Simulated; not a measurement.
Relativistic treatment of TePd

```
Pd Te
1.0
     4.35742    0.00000    0.00000
    -2.17871    3.77364    0.00000
     0.00000    0.00000    6.76467
Pd Te
2 2
Direct
  0.33333 0.66667 0.99487
  0.66667 0.33333 0.49487
  0.33333 0.66667 0.38113
  0.66667 0.33333 0.88113
```

Atom numbers follow the list: Pd1, Pd2, Te3, Te4.

The structure comes from a relaxation in the same program, started in the wurtzite type, and has space group P6_3mc. Whether it is a known phase or the ground state wasn't checked.

Spin polarisation is left out, and whether a magnetic state lies lower isn't shown here.

One fixed cell is solved with PBE by all-electron LAPW under different relativistic treatments. Pressure is positive in compression.

Settings: a Γ-centred 9×9×5 k mesh, Fermi–Dirac smearing of 0.08 eV, basis error target 1 meV/atom, no spin polarisation.

Q: Order the settings by the pressure that they give at this fixed cell, lowest first.
A. scalar-relativistic
B. with spin–orbit coupling
C. non-relativistic

A: A (0.01 GPa), B (0.12 GPa), C (2.51 GPa).

| setting | P (GPa) | lowest level at Γ above −25 eV, from the valence-band top or, without a gap, the Fermi level (eV) |
| --- | --- | --- |
| scalar-relativistic | 0.01 | -12.12 |
| non-relativistic | 2.51 | -11.07 |
| with spin–orbit coupling | 0.12 | -12.10 |

Run times: 3 timed runs behind this (inputs of 4 atoms) took 1.7 to 8.2 min of wall time each, on one thread of Intel Xeon Platinum 8488C (Sapphire Rapids), where recorded. Launch command of the longest: `dft run input.yaml --threads 1 --pin off --max-ram 4096MiB --backend cpu --events-out ev --progress --plain --runs-dir out`. Some hosts were shared, and the program was a development build.
